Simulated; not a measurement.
All numbers below come from DFT PBE, scalar-relativistic, plane waves, PAW. All cells share a 420 eV cutoff and Γ-centred k meshes spaced about 0.3 Å⁻¹ or finer (0.25 for metals, 2π included). No spin polarisation in the final relaxations.

All energies are static (0 K, no zero-point motion). All come from trial cells, and lower structures may exist.

**Question.** Which of these relaxed structures of WBr4F2 is the lowest in energy?
1.

```
CELL_PARAMETERS angstrom
6.76304 0.00000 0.00000
-2.94082 6.18725 0.00000
-2.95139 -2.37887 5.74211
ATOMIC_POSITIONS crystal
W 0.00000 0.00000 0.00000
Br 0.12123 0.82708 0.28960
Br 0.53614 0.70257 0.82447
Br 0.87877 0.17292 0.71040
Br 0.46386 0.29743 0.17553
F 0.01468 0.80262 0.79969
F 0.98532 0.19738 0.20031
```

2.

```
CELL_PARAMETERS angstrom
6.70413 0.00000 0.00000
3.20059 6.31600 0.00000
3.03880 2.29151 6.06719
ATOMIC_POSITIONS crystal
W 0.00358 0.99664 0.98767
Br 0.12582 0.33889 0.77731
Br 0.86240 0.66775 0.23026
Br 0.37669 0.76372 0.82517
Br 0.82837 0.08428 0.70676
F 0.72426 0.17298 0.12694
F 0.12388 0.93673 0.21189
```

**Answer.** 1. It has space group P-1 (No. 2); the next, 2, with space group P1 (No. 1), lies 16 meV/atom higher. Counting Br or F atoms around W (for each partner element, those within 1.25 times its shortest distance or 1.15 times the sum of covalent radii, where it is the nearest in units of that sum or under 1.3), the lowest and the next both have W 6.

No dispersion correction is applied, so the spacing and binding between layers, chains or molecules are poorly described (P-1, P1), and this can change margins and order among such cells. Spin–orbit coupling, which can matter for W, is left out. With atoms moved at random, P-1 and P1 came back. Some types were kept out of the candidates beforehand, so the set may lack a known form.

Timing: 4 of the runs behind this (PBE cell relaxation; inputs of 7 atoms) took 1.8 to 11 min of wall time each, on 1 to 4 threads of Intel Xeon at 2.5 GHz (Skylake/Cascade Lake). Launch command of the longest: `dft run input.yaml --threads 4 --pin off --max-ram 10240MiB --backend cpu --events-out ev --progress --plain --runs-dir out`. The hosts were shared, so the times are rough. The program was a development build.
